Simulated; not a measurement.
input.yaml

```yaml
crystal:
  lattice:
    - [3.6403906801, 0.0, 0.0]
    - [-1.8201953401, 3.1526708087, 0.0]
    - [0.0, 0.0, 5.8766818306]
  atoms:
    - { symbol: "Y", position: [0.3333333333, 0.6666666667, 0.25], spin: 0.402, spin_axis: [0, 0, 1] }
    - { symbol: "Y", position: [0.6666666667, 0.3333333333, 0.75], spin: 0.402, spin_axis: [0, 0, 1] }
hamiltonian:
  xc: r2scan
  pseudopotentials:
    kind: paw_fr
    paw:
      "Y": "pseudopotentials/Y.paw"
basis:
  ecutwfc: 500
  fft_grid_basis: typed
kpoints:
  mp_grid: { grid: [10, 10, 6], shift: [0, 0, 0] }
magnetization:
  noncollinear: true
  spin_orbit: true
scf:
  occupations: { method: fermi_dirac, width: 0.05 }
```

and its output:

```
Engine: dft, aarch64-unknown-linux-gnu
Pseudopotentials: kind: paw_fr
Pseudopotential: Y, paw_fr, valence charge 11, recommended cutoff 500 eV (meta_gga) 
Functional definition: r2SCAN
  parameter k0 = 0.174
  parameter k1 = 0.065
  parameter a1 = 4.9479
  exchange = r2scan_x(k0 = k0, k1 = k1, a1 = a1)
  correlation = r2scan_c
Crystal: 2 atoms, lattice volume = 67.446 Å³
Basis set: ecut = 500 eV, 1737 PW (Γ), exchange–correlation on 108×108×180 points (64 copies of the dense FFT grid, shifted against one another)
Bands: 30, of which v1, the nominal top of the filled ones, is band 22 counted from 1 (21 counted from 0)
Symmetry: 12 space group operations + 12 with time reversal
Magnetic group: BNS 194.270 (UNI 1500), of the structure as read, at distance tolerance 4.1e-5 Å
k-points: 56 of 600 (time reversal used)
Projection manifold: j_resolved (fully-relativistic pseudo-atomic orbitals)
Non-local potential: Y, projectors of the file, l = 0: 3, l = 1: 4, l = 2: 4, l = 3: 2
PAW form: soft (Blöchl's): semilocal exchange-correlation on the pseudo side does not see the compensation charge
PAW frozen core: Y, regenerated for the run's functional (the file was generated under x = pbe(κ = 0.804, μ = 0.2195149727645171), c = pbe(β = 0.06672455060314922))
PAW one-centre angular grid: Y, 590 points (default); XC on 160 Gauss nodes
Initial density: superposition of atomic densities (chi_scale 0.1, normalization cell)
Starting moments: Σ|m| = 0.804 μB on 2 of 2 sites
Initial wavefunctions: pseudopotential atomic-orbital guess
Functional: x = r2scan, c = r2scan; τ floored in thin density (d = 2e-4 eV/Å³)
iter 1 solved again at ethr=1.18e-3 eV; its pass at ethr=3.10e-3 eV (dr2=2.60e-1 eV) is discarded
SCF iter   1: F=—  HF=-7709.936281 eV  |F-HF|=—  |Δ(HF+E_count)|=         —  Δρ=2.16e-2  dr2=2.63e-1  dr2_τ=6.19e-3  dr2_m=7.19e-2  ethr=1.18e-3  |M|=4.05e-1 ∫|m|=4.05e-1 μB  |m|>n=0.0e0 m-floor=0.0e0 τ_xc=1.9e-19  β_m=1.00  ⟨swp⟩=1.0  Hψ=10513  notcnv=0
spin=Noncollinear: Kerker preconditioning applied to the charge; magnetization (m_x, m_y, m_z) channels mix plain (no charge-response kernel on spin).
SCF iter   2: F=—  HF=-7710.084950 eV  |F-HF|=—  |Δ(HF+E_count)|=   1.49e-1  Δρ=1.32e-2  dr2=1.77e-1  dr2_τ=2.91e-4  dr2_m=1.03e-3  ethr=1.18e-3  |M|=4.46e-1 ∫|m|=4.46e-1 μB  |m|>n=0.0e0 m-floor=0.0e0 τ_xc=4.7e-5  β_m=1.00  ⟨swp⟩=2.3  Hψ=2731  notcnv=0  defer=3  κ⁻¹=1.0e0(r=1)
SCF iter   3: F=—  HF=-7710.064222 eV  |F-HF|=—  |Δ(HF+E_count)|=   2.07e-2  Δρ=4.14e-3  dr2=6.93e-3  dr2_τ=1.30e-3  dr2_m=9.76e-4  ethr=8.06e-4  |M|=5.67e-1 ∫|m|=5.68e-1 μB  |m|>n=0.0e0 m-floor=0.0e0 τ_xc=1.1e-4  β_m=1.00  ⟨swp⟩=2.4  Hψ=3173  notcnv=0  defer=3  κ⁻¹=2.3e-3(r=2)
SCF iter   4: F=—  HF=-7710.071640 eV  |F-HF|=—  |Δ(HF+E_count)|=   7.42e-3  Δρ=3.49e-3  dr2=4.51e-3  dr2_τ=1.62e-4  dr2_m=1.88e-3  ethr=3.15e-5  |M|=7.44e-1 ∫|m|=7.46e-1 μB  |m|>n=0.0e0 m-floor=0.0e0 τ_xc=2.2e-4  β_m=1.00  ⟨swp⟩=2.0  Hψ=3149  notcnv=0  defer=4  κ⁻¹=8.2e-4(r=3)
SCF iter   5: F=—  HF=-7710.088180 eV  |F-HF|=—  |Δ(HF+E_count)|=   1.65e-2  Δρ=3.85e-3  dr2=7.92e-4  dr2_τ=1.43e-4  dr2_m=2.29e-3  ethr=2.05e-5  |M|=9.43e-1 ∫|m|=9.47e-1 μB  |m|>n=0.0e0 m-floor=0.0e0 τ_xc=4.0e-4  β_m=1.00  ⟨swp⟩=2.8  Hψ=3518  notcnv=0  defer=29  κ⁻¹=6.1e-5(r=4)
SCF iter   6: F=—  HF=-7710.108638 eV  |F-HF|=—  |Δ(HF+E_count)|=   2.05e-2  Δρ=3.32e-3  dr2=1.76e-3  dr2_τ=9.15e-5  dr2_m=1.70e-3  ethr=3.60e-6  |M|=1.11e0 ∫|m|=1.12e0 μB  |m|>n=0.0e0 m-floor=0.0e0 τ_xc=6.7e-4  β_m=1.00  ⟨swp⟩=2.8  Hψ=3525  notcnv=0  defer=36  κ⁻¹=2.7e-5(r=5)
SCF iter   7: F=—  HF=-7710.124056 eV  |F-HF|=—  |Δ(HF+E_count)|=   1.54e-2  Δρ=2.20e-3  dr2=1.93e-3  dr2_τ=3.37e-5  dr2_m=7.50e-4  ethr=3.60e-6  |M|=1.21e0 ∫|m|=1.22e0 μB  |m|>n=0.0e0 m-floor=0.0e0 τ_xc=9.7e-4  β_m=1.00  ⟨swp⟩=2.5  Hψ=3442  notcnv=0  defer=40  κ⁻¹=2.1e-6(r=6)
SCF iter   8: F=—  HF=-7710.131729 eV  |F-HF|=—  |Δ(HF+E_count)|=   7.67e-3  Δρ=1.46e-3  dr2=2.22e-3  dr2_τ=1.10e-5  dr2_m=2.47e-4  ethr=3.60e-6  |M|=1.26e0 ∫|m|=1.28e0 μB  |m|>n=0.0e0 m-floor=0.0e0 τ_xc=1.3e-3  β_m=1.00  ⟨swp⟩=2.2  Hψ=3140  notcnv=0  defer=40  κ⁻¹=7.3e-7(r=7)
SCF iter   9: F=—  HF=-7710.134964 eV  |F-HF|=—  |Δ(HF+E_count)|=   3.23e-3  Δρ=1.54e-3  dr2=2.48e-3  dr2_τ=5.11e-6  dr2_m=8.14e-5  ethr=3.60e-6  |M|=1.28e0 ∫|m|=1.32e0 μB  |m|>n=0.0e0 m-floor=0.0e0 τ_xc=1.5e-3  β_m=1.20  ⟨swp⟩=2.9  Hψ=2946  notcnv=0  defer=35
Mixer restart at iter 9: flushing history
spin-set hold released at iteration 9 (site moments contracting): the magnetisation degrees of freedom join the quasi-Newton model from the next iteration; the mixer history was flushed
SCF iter  10: F=—  HF=-7710.136579 eV  |F-HF|=—  |Δ(HF+E_count)|=   1.62e-3  Δρ=1.31e-3  dr2=1.90e-3  dr2_τ=3.44e-6  dr2_m=2.54e-5  ethr=3.60e-6  |M|=1.30e0 ∫|m|=1.34e0 μB  |m|>n=0.0e0 m-floor=0.0e0 τ_xc=1.7e-3  β_m=1.20  ⟨swp⟩=2.0  Hψ=2038  notcnv=0  defer=35  κ⁻¹=1.0e0(r=1)
SCF iter  11: F=—  HF=-7710.137067 eV  |F-HF|=—  |Δ(HF+E_count)|=   4.88e-4  Δρ=5.00e-4  dr2=9.10e-5  dr2_τ=2.84e-6  dr2_m=3.86e-5  ethr=3.60e-6  |M|=1.35e0 ∫|m|=1.43e0 μB  |m|>n=0.0e0 m-floor=0.0e0 τ_xc=2.7e-3  β_m=1.20  ⟨swp⟩=2.9  Hψ=3420  notcnv=0  defer=35  κ⁻¹=3.9e-3(r=2)
SCF iter  12: F=—  HF=-7710.137639 eV  |F-HF|=—  |Δ(HF+E_count)|=   5.72e-4  Δρ=1.98e-4  dr2=1.37e-5  dr2_τ=1.68e-7  dr2_m=4.77e-6  ethr=4.14e-7  |M|=1.33e0 ∫|m|=1.40e0 μB  |m|>n=0.0e0 m-floor=0.0e0 τ_xc=2.6e-3  β_m=1.20  ⟨swp⟩=2.8  Hψ=3166  notcnv=0  defer=33  κ⁻¹=9.4e-4(r=3)
SCF iter  13: F=—  HF=-7710.137756 eV  |F-HF|=—  |Δ(HF+E_count)|=   1.18e-4  Δρ=1.08e-4  dr2=3.04e-6  dr2_τ=4.04e-8  dr2_m=5.20e-7  ethr=6.24e-8  |M|=1.33e0 ∫|m|=1.39e0 μB  |m|>n=0.0e0 m-floor=0.0e0 τ_xc=2.4e-3  β_m=1.20  ⟨swp⟩=3.0  Hψ=3164  notcnv=0  defer=33  κ⁻¹=7.6e-4(r=4)
SCF iter  14: F=—  HF=-7710.137768 eV  |F-HF|=—  |Δ(HF+E_count)|=   1.13e-5  Δρ=4.40e-5  dr2=5.73e-7  dr2_τ=1.05e-8  dr2_m=1.03e-7  ethr=1.38e-8  |M|=1.33e0 ∫|m|=1.39e0 μB  |m|>n=0.0e0 m-floor=0.0e0 τ_xc=2.4e-3  β_m=1.20  ⟨swp⟩=3.0  Hψ=3215  notcnv=0  defer=33  κ⁻¹=1.8e-4(r=5)
SCF iter  15: F=—  HF=-7710.137769 eV  |F-HF|=—  |Δ(HF+E_count)|=   1.75e-6  Δρ=2.15e-5  dr2=1.42e-7  dr2_τ=3.46e-9  dr2_m=2.70e-8  ethr=2.61e-9  |M|=1.33e0 ∫|m|=1.39e0 μB  |m|>n=0.0e0 m-floor=0.0e0 τ_xc=2.3e-3  β_m=1.20  ⟨swp⟩=2.6  Hψ=2877  notcnv=0  defer=33  κ⁻¹=4.5e-5(r=6)
SCF iter  16: F=—  HF=-7710.137770 eV  |F-HF|=—  |Δ(HF+E_count)|=   5.19e-7  Δρ=8.65e-6  dr2=3.15e-8  dr2_τ=8.68e-10  dr2_m=6.86e-9  ethr=4.55e-10  |M|=1.33e0 ∫|m|=1.39e0 μB  |m|>n=0.0e0 m-floor=0.0e0 τ_xc=2.3e-3  β_m=1.20  ⟨swp⟩=6.3  Hψ=5236  notcnv=0  κ⁻¹=1.3e-5(r=7)
SCF iter  17: F=-7710.137770 eV  HF=-7710.137770 eV  |F-HF|=5.58e-9  |Δ(HF+E_count)|=   1.98e-7  Δρ=4.72e-6  dr2=5.84e-9  dr2_τ=1.52e-10  dr2_m=1.18e-10  ethr=1.43e-10  |M|=1.33e0 ∫|m|=1.39e0 μB  |m|>n=0.0e0 m-floor=0.0e0 τ_xc=2.3e-3  ⟨swp⟩=3.1  Hψ=3473  notcnv=0
SCF 1 converged in 17 iterations: F = -7710.137770 eV  dr2 = 5.84e-9
SCF converged after 17 iterations
Stability not checked: this state was not tested for a lower state beside it, because the mixer in use, unlike msr1, does not test its closes by its own steps (another_mixer; see scf.mixing.algorithm and scf.lower_state_search)
Magnetization: |M| = 1.3289 μB,  M = (+0.0000, +0.0000, +1.3289) μB
Absolute magnetization: 1.3894 μB (∫|m|, with the PAW one-centre terms)
  site 0: m = (-0.0000, +0.0000, +0.3963) μB, |m| = 0.3963 μB  (R = 1.49 Å)
  site 1: m = (-0.0000, +0.0000, +0.3963) μB, |m| = 0.3963 μB  (R = 1.49 Å)
Free energy (F): -7710.137770 eV
Harris-Foulkes:  -7710.137770 eV  (|F-HF|=5.58e-9)
Internal energy: -7710.125770 eV  (E = F + TS)
E sigma→0 (E₀):  -7710.131770 eV
Entropy (-TS):   -0.012000 eV (-6.000 meV/atom)
Fermi energy:    9.174583 eV
--- Per-component energies (eV) ---
  E_band       = -268.100281
  E_kinetic    = 607.337429
  E_local      = -1243.141692  (includes V_loc(G=0)·N_el)
  E_nonlocal   = 99.086918
  E_hartree    = 392.826466
  E_xc         = -334.756486
  E_vxc        = -442.273156  (∫ρ·V_xc dr)
  E_paw        = -5673.628323  (= ΣΔE_a)
  E_vpaw       = -98.956070  (= ΣTr[D̂ρ^β])
  E_aug_tail   = 0.000006  (compensation charges beyond the density's cutoff)
  E_vtau       = 24.192354  (kinetic-family band-sum trace: ∫τ·v_τ [+ j·A + Jᵃ·Aᵃ] dr)
  E_ewald      = -1557.541871
  E_core_change = -0.308218  (= ΣΔE_core)
  E_smearing   = -0.012000  (= −TS)
  E_closure    = -0.000000  (closes the sum)
  Σ components = -7710.137770   (vs F -7710.137770, Δ=0.00e0)
```

A run of the calculation behind this (2 atoms in its input) took 56 s on 4 threads (processor not recorded). The program was a development build.
